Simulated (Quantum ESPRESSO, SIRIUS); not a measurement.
Fitting the PBE energy curve of NbW

```
Nb W
1.0
     0.00000    2.67328    2.67328
     2.67328    0.00000    2.67328
     2.67328    2.67328    0.00000
Nb W
1 1
Cartesian
  0.0000 0.0000 0.0000
  2.6733 2.6733 2.6733
```

The cell was scaled at fixed shape and fractions and run with SIRIUS, PseudoDojo 0.4.1 PBE standard (scalar relativistic), cutoff 1127 eV; PBE, k mesh 9 × 9 × 9 on the cell of 2 atoms, fermi-dirac occupations of 0.05 eV, no spin polarisation, no spin-orbit coupling. Energies are those that the program minimises, any entropy of the smearing included. For a metal such a mesh isn't converged to the digits shown.

```tsv
V (Å³/atom)	energy over the lowest row (meV/atom)
17.9582	50.39
18.3403	23.65
18.7224	?
19.1045	0.00
19.4866	1.18
19.8687	9.92
20.2507	25.48
```

Question: Fit the third-order Birch-Murnaghan form, give V0, B0 and B′, and predict the energy left open.

Answer: With y = (V0/V)^(2/3), E = E0 + (9 V0 B0/16) [(y - 1)³ B′ + (y - 1)² (6 - 4y)]. Least squares through the rows shown give V0 = 19.2376 Å³/atom, E0 = -0.50 meV, B0 = 170.4 GPa (1 eV/Å³ = 160.218 GPa) and B′ = 4.14, with a largest miss of 0.01 meV. At V = 18.7224 the form with these constants gives 7.19 meV; the run gave 7.19 meV an atom. Other set-ups at this level, from all their volumes (Å³/atom, GPa): Quantum ESPRESSO, SSSP 1.3 efficiency PBE: V0 19.250, B0 170.9.

Wall times with 2 atoms in the input: PBE equation of state in Quantum ESPRESSO, 5 min, on one thread of Arm Neoverse V1. The hosts were shared with other jobs. Quantum ESPRESSO was version 7.5.
